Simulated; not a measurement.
# LaBi (P6_3/mmc, relaxed from a wurtzite start): other levels of theory at one geometry

The task here is to estimate one member of a computed series from the others.

Program: an electronic-structure code. Level of theory: DFT at several levels, plane waves, PAW. These are calculated values, not measurements.

1 further run of the same task is left out (set aside as unsound or not needed). Runs told in other sessions of the task aren't counted.

### The system as given

The structure is hexagonal, space group P6_3/mmc (No. 194). The conventional cell has a = 5.656 Å, b = 5.656 Å, c = 6.590 Å, α = 90.00°, β = 90.00°, γ = 120.00°. La (site symmetry -6m2) has 5 Bi at 3.27 to 3.30 Å in its first shell of neighbours. Bi (site symmetry -6m2) has 5 La at 3.27 to 3.30 Å in its first shell of neighbours.

As a file:

```cif
data_structure
_symmetry_space_group_name_H-M 'P6_3/mmc'
_symmetry_Int_Tables_number 194
_cell_length_a 5.6561
_cell_length_b 5.6561
_cell_length_c 6.5902
_cell_angle_alpha 90.000
_cell_angle_beta 90.000
_cell_angle_gamma 120.000
_cell_volume 182.59
loop_
_atom_site_label
_atom_site_type_symbol
_atom_site_symmetry_multiplicity
_atom_site_Wyckoff_symbol
_atom_site_fract_x
_atom_site_fract_y
_atom_site_fract_z
_atom_site_occupancy
La1 La 2 c 0.66667 0.33333 0.75000 1
Bi1 Bi 2 d 0.66667 0.33333 0.25000 1
```

An earlier run at PBE left this cell at 45.646 Å³/atom and 0.01 GPa (8×8×4 mesh), no gap.

Levels to run: PBE+SOC; r²SCAN; PBEsol; LDA. Hardware: 2 threads of Arm Neoverse V2, shared host.

The first run:

File input.yaml:

```yaml
crystal:
  lattice:
    - [5.6561181005, 0.0, 0.0]
    - [-2.8280590502, 4.8983419618, 0.0]
    - [0.0, 0.0, 6.5901852512]
  atoms:
    - { symbol: La, position: [0.6666666667, 0.3333333333, 0.0626] }
    - { symbol: La, position: [0.3333333333, 0.6666666667, 0.5626] }
    - { symbol: Bi, position: [0.6666666667, 0.3333333333, 0.5626] }
    - { symbol: Bi, position: [0.3333333333, 0.6666666667, 0.0626] }
basis:
  ecutwfc: 420
  ecutrho_ratio: 4
kpoints:
  mp_grid: { grid: [8, 8, 4] }
hamiltonian:
  xc: pbe
scf:
  occupations: { method: gaussian, width: 0.05 }
output:
  forces: true
  stress: true
  eigenvalues: true
  populations: true
  hubbard: { sites: [{ species: La, l: f }] }
  dos: { projected: true, de: 0.02 }
  write_density: true
  write_potential: true
  elf: true
  volumetric_format: npy
magnetization:
  noncollinear: true
  spin_orbit: true
```

Command:

```
dft run input.yaml --threads 2 --pin off --max-ram 2662MiB --backend cpu --events-out ev --progress --plain --runs-dir out
```

Among the steps run: PBE+SOC; r²SCAN; PBEsol; LDA.

One table of the session follows, with a row left open; its other results are not shown here.

```
  level  pressure (GPa)
    PBE             0.0
    LDA            -2.6
 PBEsol               ?
PBE+SOC            -0.1
 r²SCAN            -0.2
```

Estimate the missing values for PBEsol.

As computed: pressure (GPa): -1.6. In the column «pressure (GPa)» it lies between LDA (-2.6) and r²SCAN (-0.2).

The pressure runs from -2.6 GPa (LDA) to 0.0 GPa (PBE); a negative pressure means that level wants a smaller cell, a positive one a larger cell. The gap is widest with r²SCAN (0.19 eV) and closes with PBE, LDA, PBEsol, PBE+SOC. Total energies of different levels have different zeros and can't be compared.

To keep in mind: Warnings in the runs' records: structure snapped to symmetry.

Wall-clock times with 4 atoms in the input: LDA single point, 5.9 s; PBEsol single point, 6.3 s; r2SCAN single point, 16 s; PBE single point, 42 s; PBE single point with spin-orbit coupling, 62 s. They ran on 2 threads of Arm Neoverse V2. The times give a sense of scale, and aren't a controlled comparison. The machines were shared with other jobs. The program was a development build.
